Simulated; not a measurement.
input.yaml

```yaml
crystal:
  lattice:
    - [14.0, 0.0, 0.0]
    - [0.0, 14.4, 0.0]
    - [0.0, 0.0, 14.8]
  atoms:
    - { symbol: Ti, position: [0.5, 0.5, 0.5], spin: 4.0 }
  symmetry: { detect: false, time_reversal: true }
hamiltonian:
  xc: blyp
  pseudopotentials:
    kind: paw
    paw:
      Ti: "pseudopotentials/Ti.paw"
basis:
  ecutwfc: 420
  fft_grid_basis: typed
kpoints:
  mp_grid: { grid: [1, 1, 1], shift: [0, 0, 0] }
magnetization:
  spin_polarized: true
scf:
  occupations: { method: fermi_dirac, width: 0.01 }
```

Terminal output

```
Warning: where an SCF of this run starts from atoms to list the orders of its open shells, Ti (site 0, from 0) starts with 2.00 μB on its 3d shell, in the place of the 4.00 μB that the deck gives it: its open shells can hold no more by Hund's first rule. To start from spheres of the given moment, type scf.initial_density.shell_occupations: []
Engine: dft, aarch64-unknown-linux-gnu
Pseudopotentials: kind: paw
Pseudopotential: Ti, paw, valence charge 12, recommended cutoff 420 eV (normal) 
Functional definition: BLYP
  parameter beta = 0.0042
  parameter a = 0.04918
  parameter b = 0.132
  parameter c = 0.2533
  parameter d = 0.349
  exchange = b88_x(beta = beta)
  correlation = lyp_c(a = a, b = b, c = c, d = d)
Crystal: 1 atoms, lattice volume = 2983.680 Å³
Basis set: ecut = 420 eV, 58327 PW (Γ), exchange–correlation on 192×200×200 points (8 copies of the dense FFT grid, shifted against one another)
Bands: 12, of which v1, the nominal top of the filled ones, is band 6 counted from 1 (5 counted from 0)
Symmetry: 1 space group operations
k-points: 1
Non-local potential: Ti, projectors of the file, l = 0: 3, l = 1: 2, l = 2: 3, l = 3: 1
PAW form: soft (Blöchl's): semilocal exchange-correlation on the pseudo side does not see the compensation charge
PAW frozen core: Ti, regenerated for the run's functional, and the local potential with it (the file was generated under x = pbe(κ = 0.804, μ = 0.2195149727645171), c = pbe(β = 0.06672455060314922))
PAW one-centre angular grid: Ti, 590 points (default); XC on 64 Gauss nodes
Initial density: superposition of atomic densities (neutral atoms: chi_scale 0, normalization atom)
Starting moments: Σ|m| = 4 μB on 1 of 1 site
Initial wavefunctions: pseudopotential atomic-orbital guess
Functional: x = b88, c = lyp
SCF iter   1: F=—  HF=-2500.962352 eV  |F-HF|=—  |Δ(HF+E_count)|=         —  Δρ=3.82e-3 (↑3.82e-3 ↓9.54e-4)  dr2=5.62e-1  dr2_m=1.32e-1  M=2.780 μB ∫|m|=2.784 μB  β_m=0.30  ethr=3.10e-3  ⟨swp⟩=6.0  Hψ=157  notcnv=0
Mixer restart at iter 1: flushing history
SCF iter   2: F=—  HF=-2501.045721 eV  |F-HF|=—  |Δ(HF+E_count)|=   8.34e-2  Δρ=1.04e-3 (↑1.04e-3 ↓5.69e-4)  dr2=4.43e-2  dr2_m=1.47e-2  M=2.562 μB ∫|m|=2.566 μB  β_m=0.35  ethr=3.10e-3  ⟨swp⟩=3.0  Hψ=59  notcnv=0  defer=2
SCF iter   3: F=—  HF=-2501.898414 eV  |F-HF|=—  |Δ(HF+E_count)|=         —  Δρ=5.81e-3 (↑5.81e-3 ↓2.18e-4)  dr2=2.32e-1  dr2_m=2.30e-1  M=2.381 μB ∫|m|=2.391 μB  β_m=1.00  ethr=3.69e-4  ⟨swp⟩=2.5  Hψ=43  notcnv=0  defer=2  κ⁻¹=1.0e0(r=1)
SCF iter   4: F=—  HF=-2501.550327 eV  |F-HF|=—  |Δ(HF+E_count)|=   3.48e-1  Δρ=4.12e-4 (↑4.12e-4 ↓1.64e-4)  dr2=2.73e-3  dr2_m=1.80e-3  M=2.406 μB ∫|m|=2.417 μB  β_m=0.35  ethr=4.17e-4  ⟨swp⟩=2.5  Hψ=51  notcnv=0  defer=2
SCF iter   5: F=—  HF=-2501.550734 eV  |F-HF|=—  |Δ(HF+E_count)|=   4.07e-4  Δρ=2.70e-4 (↑2.70e-4 ↓1.20e-4)  dr2=7.46e-4  dr2_m=9.85e-4  M=2.366 μB ∫|m|=2.378 μB  β_m=0.67  ethr=2.28e-5  ⟨swp⟩=4.0  Hψ=61  notcnv=0  defer=2
SCF iter   6: F=—  HF=-2501.552539 eV  |F-HF|=—  |Δ(HF+E_count)|=   1.80e-3  Δρ=2.20e-4 (↑2.20e-4 ↓6.71e-5)  dr2=1.42e-3  dr2_m=4.66e-4  M=2.318 μB ∫|m|=2.332 μB  β_m=0.82  ethr=6.21e-6  ⟨swp⟩=4.0  Hψ=51  notcnv=0  defer=3
SCF iter   7: F=—  HF=-2501.553436 eV  |F-HF|=—  |Δ(HF+E_count)|=   8.97e-4  Δρ=1.17e-4 (↑1.17e-4 ↓3.39e-5)  dr2=4.47e-4  dr2_m=1.23e-4  M=2.279 μB ∫|m|=2.293 μB  β_m=0.91  ethr=6.21e-6  ⟨swp⟩=3.0  Hψ=62  notcnv=0  defer=2
SCF iter   8: F=—  HF=-2501.553747 eV  |F-HF|=—  |Δ(HF+E_count)|=   3.11e-4  Δρ=5.71e-5 (↑5.71e-5 ↓1.23e-5)  dr2=8.35e-5  dr2_m=2.60e-5  M=2.259 μB ∫|m|=2.274 μB  β_m=0.94  ethr=3.72e-6  ⟨swp⟩=3.5  Hψ=54  notcnv=0  defer=2
SCF iter   9: F=—  HF=-2501.553826 eV  |F-HF|=—  |Δ(HF+E_count)|=   7.89e-5  Δρ=1.66e-5 (↑1.66e-5 ↓3.59e-6)  dr2=5.21e-6  dr2_m=1.98e-6  M=2.242 μB ∫|m|=2.257 μB  β_m=0.93  ethr=6.95e-7  ⟨swp⟩=3.0  Hψ=54  notcnv=0  defer=2
SCF iter  10: F=—  HF=-2501.553830 eV  |F-HF|=—  |Δ(HF+E_count)|=   4.41e-6  Δρ=1.12e-5 (↑1.12e-5 ↓3.17e-6)  dr2=3.04e-6  dr2_m=1.00e-6  M=2.239 μB ∫|m|=2.255 μB  β_m=0.97  ethr=4.34e-8  ⟨swp⟩=2.0  Hψ=35  notcnv=0  defer=2
SCF iter  11: F=—  HF=-2501.553834 eV  |F-HF|=—  |Δ(HF+E_count)|=   3.34e-6  Δρ=3.31e-6 (↑3.31e-6 ↓1.27e-6)  dr2=3.06e-7  dr2_m=1.20e-7  M=2.236 μB ∫|m|=2.252 μB  β_m=0.96  ethr=2.53e-8  ⟨swp⟩=2.0  Hψ=36  notcnv=0  defer=2
SCF iter  12: F=—  HF=-2501.553834 eV  |F-HF|=—  |Δ(HF+E_count)|=   4.65e-7  Δρ=2.24e-6 (↑2.24e-6 ↓1.08e-6)  dr2=5.73e-8  dr2_m=6.78e-8  M=2.237 μB ∫|m|=2.253 μB  β_m=0.98  ethr=2.55e-9  ⟨swp⟩=3.0  Hψ=41  notcnv=0  defer=2
SCF iter  13: F=—  HF=-2501.553835 eV  |F-HF|=—  |Δ(HF+E_count)|=   8.15e-7  Δρ=1.69e-6 (↑1.69e-6 ↓9.57e-7)  dr2=5.28e-8  dr2_m=4.15e-8  M=2.236 μB ∫|m|=2.252 μB  β_m=0.99  ethr=4.77e-10  ⟨swp⟩=3.0  Hψ=42  notcnv=0  defer=2
SCF iter  14: F=—  HF=-2501.553836 eV  |F-HF|=—  |Δ(HF+E_count)|=   1.18e-6  Δρ=2.18e-6 (↑2.18e-6 ↓7.82e-7)  dr2=2.40e-7  dr2_m=3.86e-8  M=2.235 μB ∫|m|=2.251 μB  β_m=0.72  ethr=4.40e-10  ⟨swp⟩=3.0  Hψ=45  notcnv=0  defer=2  recentre
SCF iter  15: F=—  HF=-2501.553836 eV  |F-HF|=—  |Δ(HF+E_count)|=   2.34e-7  Δρ=1.15e-6 (↑1.15e-6 ↓3.21e-7)  dr2=4.69e-8  dr2_m=1.16e-8  M=2.236 μB ∫|m|=2.252 μB  β_m=0.71  ethr=4.40e-10  ⟨swp⟩=3.5  Hψ=43  notcnv=0  defer=2
SCF iter  16: F=—  HF=-2501.553836 eV  |F-HF|=—  |Δ(HF+E_count)|=   7.02e-8  Δρ=1.85e-7 (↑1.85e-7 ↓7.89e-8)  dr2=3.38e-10  dr2_m=4.13e-10  M=2.236 μB ∫|m|=2.252 μB  β_m=0.86  ethr=3.91e-10  ⟨swp⟩=3.0  Hψ=42  notcnv=0  defer=2
SCF iter  17: F=—  HF=-2501.553836 eV  |F-HF|=—  |Δ(HF+E_count)|=   1.59e-9  Δρ=2.61e-7 (↑2.61e-7 ↓6.32e-8)  dr2=2.12e-9  dr2_m=5.80e-10  M=2.236 μB ∫|m|=2.252 μB  β_m=0.86  ethr=2.81e-12  ⟨swp⟩=3.0  Hψ=40  notcnv=0  defer=2
SCF iter  18: F=-2501.553836 eV  HF=-2501.553836 eV  |F-HF|=1.04e-9  |Δ(HF+E_count)|=   1.25e-9  Δρ=2.37e-7 (↑2.37e-7 ↓5.57e-8)  dr2=1.78e-9  dr2_m=4.76e-10  M=2.236 μB ∫|m|=2.252 μB  ethr=2.81e-12  ⟨swp⟩=1.0  Hψ=74  notcnv=0
SCF 1 converged in 18 iterations: F = -2501.553836 eV  dr2 = 1.78e-9
iteration 18: the least curvature of the free energy that was read at this close is 0.001 (0.060 in the run's own bands): near zero (its residual is 0.005), and the free energy falls along no way that was tried (none was if the reading's last walks met no value under 0.05)
SCF converged after 18 iterations
Magnetization: 2.2357 μB (7.1179 up, 4.8821 down)
Absolute magnetization: 2.2495 μB (∫|ρ↑−ρ↓|, with the PAW one-centre terms)
Spin contamination: 0.0031 ħ² per cell (⟨S²⟩ above its minimum at these occupations)
Per-site moments (μB) at R_I (Å): [(2.2358215604914045, 5.775)]
Free energy (F): -2501.553836 eV
Harris-Foulkes:  -2501.553836 eV  (|F-HF|=1.04e-9)
Internal energy: -2501.546583 eV  (E = F + TS)
E sigma→0 (E₀):  -2501.550210 eV
Entropy (-TS):   -0.007253 eV (-7.253 meV/atom)
Fermi energy:    -3.764179 eV
--- Per-component energies (eV) ---
  E_band       = -365.367532
  E_kinetic    = 264.303521
  E_local      = -2495.802525  (includes V_loc(G=0)·N_el)
  E_nonlocal   = 13.704004
  E_hartree    = 1068.523901
  E_xc         = -90.416726
  E_vxc        = -112.066667  (∫ρ·V_xc dr)
  E_paw        = -1057.703133  (= ΣΔE_a)
  E_vpaw       = -172.551486  (= ΣTr[D̂ρ^β])
  E_aug_tail   = 0.000116  (compensation charges beyond the density's cutoff)
  E_ewald      = -204.172675
  E_core_change = 0.016934  (= ΣΔE_core)
  E_smearing   = -0.007253  (= −TS)
  E_closure    = 0.000000  (closes the sum)
  Σ components = -2501.553836   (vs F -2501.553836, Δ=0.00e0)
--- Band table (eV) ---
  k-point 0 ↑: bands = ["-62.1228", "-38.4508", "-38.4351", "-38.4351", "-4.5584", "-4.5584", "-4.2458", "-3.7441", "-3.5877", "-3.5877", "-1.2243", "-1.2203"]
  k-point 0 ↓: bands = ["-60.4264", "-36.7993", "-36.7780", "-36.7780", "-3.7843", "-2.9179", "-2.9179", "-2.8511", "-2.2975", "-2.2974", "-1.0105", "-1.0084"]
```

Launched by

```sh
dft run input.yaml --threads 4 --pin off --max-ram 8192MiB --backend cpu --events-out ev --progress --plain --runs-dir out
```

On 4 threads of Arm Neoverse N1 (shared host) this took about 98 s of wall time and 380 s of CPU time, with 1.7 GiB at the peak.
